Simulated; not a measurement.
Method: DFT PBE, scalar-relativistic, plane waves, PAW. All cells share a 420 eV cutoff and Γ-centred k meshes spaced at most about 0.3 Å⁻¹ (2π included). Spin is collinear.

These are static total energies at zero pressure.

Compare these two cells of CrGaC₄N₄, each relaxed at this level.

1. (parallel moments up to 2.9 μB)

```yaml
crystal:
  lattice:
    - [5.90033, 0.00000, 0.00000]
    - [0.00000, 5.90033, 0.00000]
    - [0.00000, 0.00000, 5.90033]
  atoms:
    - { symbol: Ga, position: [0.50000, 0.50000, 0.50000] }
    - { symbol: Cr, position: [0.00000, 0.00000, 0.00000] }
    - { symbol: C, position: [0.20047, 0.20047, 0.20047] }
    - { symbol: C, position: [0.20047, 0.79953, 0.79953] }
    - { symbol: C, position: [0.79953, 0.20047, 0.79953] }
    - { symbol: C, position: [0.79953, 0.79953, 0.20047] }
    - { symbol: N, position: [0.31570, 0.31570, 0.31570] }
    - { symbol: N, position: [0.31570, 0.68430, 0.68430] }
    - { symbol: N, position: [0.68430, 0.31570, 0.68430] }
    - { symbol: N, position: [0.68430, 0.68430, 0.31570] }
```

2. (parallel moments up to 3.0 μB)

```yaml
crystal:
  lattice:
    - [5.95994, 0.00000, 0.00000]
    - [0.00000, 5.95994, 0.00000]
    - [0.00000, 0.00000, 5.95994]
  atoms:
    - { symbol: Ga, position: [0.00000, 0.00000, 0.00000] }
    - { symbol: Cr, position: [0.50000, 0.50000, 0.50000] }
    - { symbol: C, position: [0.19057, 0.19057, 0.19057] }
    - { symbol: C, position: [0.19057, 0.80943, 0.80943] }
    - { symbol: C, position: [0.80943, 0.19057, 0.80943] }
    - { symbol: C, position: [0.80943, 0.80943, 0.19057] }
    - { symbol: N, position: [0.30389, 0.30389, 0.30389] }
    - { symbol: N, position: [0.30389, 0.69611, 0.69611] }
    - { symbol: N, position: [0.69611, 0.30389, 0.69611] }
    - { symbol: N, position: [0.69611, 0.69611, 0.30389] }
```

Question: Which placement of the atoms is lower in energy, and by how much?

Answer: Cell 2 is lower, by 11 meV/atom. The two share one framework of sites and differ in which element sits where. Cell 1 has space group P-43m (No. 215), 20.5 Å³/atom and a gap of 1.14 eV on its mesh; cell 2 has space group P-43m (No. 215), 21.2 Å³/atom and a gap of 1.04 eV. The shortest distance is 1.18 Å (C–N) in cell 1 and 1.17 Å (C–N) in cell 2. Even the lower one lies +0.36 eV/atom against the reference forms of the elements (uncorrected), so neither is stable at this level. In cell 1, Ga is surrounded by 4 N at 1.88 Å; around Cr lie 4 C at 2.05 Å; C is surrounded by 1 N at 1.18 Å and 1 Cr at 2.05 Å; around N lie 1 C at 1.18 Å and 1 Ga at 1.88 Å. In cell 2, Ga has 4 C at 1.97 Å; around Cr lie 4 N at 2.02 Å; C has 1 N at 1.17 Å and 1 Ga at 1.97 Å; N is surrounded by 1 C at 1.17 Å and 1 Cr at 2.02 Å. Both come from invented guesses.

Kohn–Sham gaps at this level usually fall short of measured ones. The magnetic state reached may not be the lowest. Cells relaxed within their symmetry can be saddle points.
